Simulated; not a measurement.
These are results of DFT PBE, scalar-relativistic, plane waves, PAW, not measurements. The screen uses 420 eV, coarse Γ-centred meshes (up to 0.6 Å⁻¹ on the start cell), Gaussian smearing of 0.15 eV, tolerances of 0.08 eV/Å and 0.8 GPa and 16 steps at most, with the symmetry of each start kept. Magnetic atoms start with parallel moments. Energies are free energies per atom, good to about 0.1 eV/atom between metallic cells, end volumes are rough, and groups of ends are read at 0.1 Å.

Two trial cells of Sc2TiN3, not yet relaxed:

A.

```
Sc Ti N
1.0
     2.78106   -4.81436    0.00000
     2.78106    4.81436    0.00000
    -1.85668    0.00000    5.24309
Sc Ti N
4 2 6
Direct
  0.00000 0.00000 0.50000
  0.33600 0.66400 0.50000
  0.66400 0.33600 0.50000
  0.50000 0.50000 0.00000
  0.83300 0.16700 0.00000
  0.16700 0.83300 0.00000
  0.42100 0.07500 0.76300
  0.92500 0.57900 0.23700
  0.57900 0.92500 0.23700
  0.07500 0.42100 0.76300
  0.76500 0.76500 0.76300
  0.23500 0.23500 0.23700
```

B.

```
Sc Ti N
1.0
     2.25016   -4.83771    0.00000
     2.25016    4.83771    0.00000
     0.00000    0.00000    3.53153
Sc Ti N
2 1 3
Direct
  0.34050 0.65950 0.50000
  0.65950 0.34050 0.50000
  0.00000 0.00000 0.00000
  0.50000 0.50000 0.00000
  0.14310 0.85690 0.50000
  0.85690 0.14310 0.50000
```

Question: Which is lower as given, and which after relaxing?

Answer: As given, A is lower by 0.37 eV/atom. Relaxed, A is lower by 0.22 eV/atom, so the order holds. A goes from C2/m at 11.7 Å³/atom to C2/m at 10.7 Å³/atom and gains 0.06 eV/atom. B goes from Cmmm at 12.8 Å³/atom to Cmmm at 11.8 Å³/atom and gains 0.20 eV/atom. The closest pair in A goes from Ti–N at 2.20 Å to Ti–N at 2.15 Å. The closest pair in B goes from Sc–N at 1.91 Å to Sc–N at 2.12 Å. At the end: counting N atoms around Sc and Ti (those within 1.25 times the shortest such distance or 1.15 times the sum of covalent radii, 1.27 where that leaves under three), A has Sc 6, Ti 6 and B has Sc 5, Ti 6.

The starting moments died out in these cells; another start or a finer mesh might hold them.

Timing: of two of the runs behind this (PBE cell relaxation; inputs of 6 to 12 atoms), the shorter took 14 s of wall time and the longer 39 s, on one thread of Intel Xeon 6975P-C (Granite Rapids). Launch command: `dft run input.yaml --threads 1 --pin off --max-ram 2560MiB --backend cpu --events-out ev --progress --plain --runs-dir out`. The hosts were shared, so the times are rough. The program was a development build.
